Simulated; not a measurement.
# GdBr3 in the BiF3-type structure

Computed with an electronic-structure code (plane waves, PAW, 420 eV cutoff): PBE+U (U_eff = 6 eV on Gd 4f), scalar-relativistic, collinear spin, Γ-centred 6×6×6 mesh, 0.05 eV Gaussian smearing. The datasets are the program's generated set soft_2.

```
Gd Br
1.0
     0.00000    3.71749    3.71749
     3.71749    0.00000    3.71749
     3.71749    3.71749    0.00000
Gd Br
1 3
Direct
  0.00000 0.00000 0.00000
  0.50000 0.50000 0.50000
  0.25000 0.25000 0.25000
  0.75000 0.75000 0.75000
```

This is a trial structure; measured cells of the compound in the Crystallography Open Database are in space group C2/m.

Magnetic state: ferromagnetic, site spin moments Gd 7.06 μB.

Path: Γ–X–U | K–Γ–L–W–X, with Γ = (0.000, 0.000, 0.000), X = (0.500, 0.000, 0.500), U = (0.625, 0.250, 0.625), K = (0.375, 0.375, 0.750), L = (0.500, 0.500, 0.500), W = (0.500, 0.250, 0.750) in reciprocal vectors of the calculation's cell.

Problem. Is it a metal or an insulator, and if it has a gap, where are the band edges on this path?

Solution. An insulator with a gap of 1.36 eV on the path, the valence band topping at X and the conduction band bottoming at Γ; the smallest direct gap is 1.76 eV.

Bands as a text map, energy in eV from the Fermi level (dashes), each leg drawn with the same width, + spin up, o spin down, # both:
```
  5.57 |   o                                            
  5.14 |   +#  ooo                                   ooo
  4.71 |    ooo   oooo               ooooo       oooo   
  4.29 |oooo+++++++++ ooooooooooooo o++++ ooooooo ++++++
  3.86 |   #o        ++++ ##o     oo#oooo##+++++++      
  3.43 |++# oo        ooo# o#+++++##      oooooooo      
  3.00 |  ++#ooooooooooooo#++o   o +#######ooooooooooooo
  2.57 |oo o+##    oo###++ #++ooo+++oooooo#########oo   
  2.14 |++o +#o############oo +++  o+++++++++###########
  1.71 |ooo#o##oo#######oo##oooooooo##################oo
  1.29 |oo#oo#############o##ooooo##ooooooooooooo#######
  0.86 |+++++                +++++                      
  0.43 |                                                
  0.00 |------------------------------------------------
 -0.43 |                                                
 -0.86 |     ##############          ########     ######
 -1.29 |#####        #################oo###########     
 -1.71 | #        +##      # #   ###  +++         ###   
 -2.14 |  ##  ##########    #                 ##########
 -2.57 |    ######o     ####                ############
 -3.00 |  ##    +#######o   #    +##  ###+##+       ##  
 -3.43 |##  #       ####+# ################        #    
 -3.86 |  ##            ### ##             ###o  ##     
 -4.29 | o# #      #####  ###o              ########o   
 -4.71 |###  ######      ###################     ## +###
 -5.14 |   #################              ##       #####
 -5.57 |           ######                   #########   
 -6.00 |                                                
        Γ      X      UK       Γ       L       W       X
```

Formal charges Gd³⁺, Br⁻ leave Gd³⁺ with an open 4f⁷ shell. A part-filled shell gives a gap only if something splits it: here on each such atom exchange fills one spin channel and leaves the other empty, so the half-filled shell acts almost as a closed one, and the gap is 1.36 eV.

Within 0.6 eV of the edges the projected states are 92 % Br 4p at the top of the valence band and 95 % Gd 5d at the bottom of the conduction band. The lowest excitation takes an electron from Br back to Gd, as in polar semiconductors.

Scalar-relativistic only: spin–orbit splittings of the heavy atoms' levels are missing. The run wasn't fully tested for a lower electronic state. Site moments are of spin, integrated over atomic spheres. A displaced or strained copy of the relaxed cell lay 1.1 meV/atom lower, so the structure isn't a true minimum at this level.

Of two timed runs behind this (inputs of 4 atoms), the shorter took 14 s of wall time and the longer 27 s, on 2 threads of Arm Neoverse V2. For example: PBE+U single point, 14 s. Launch command: `dft run input.yaml --threads 2 --pin off --max-ram 2662MiB --backend cpu --events-out ev --progress --plain --runs-dir out`. The hosts were shared, and the program was a development build.
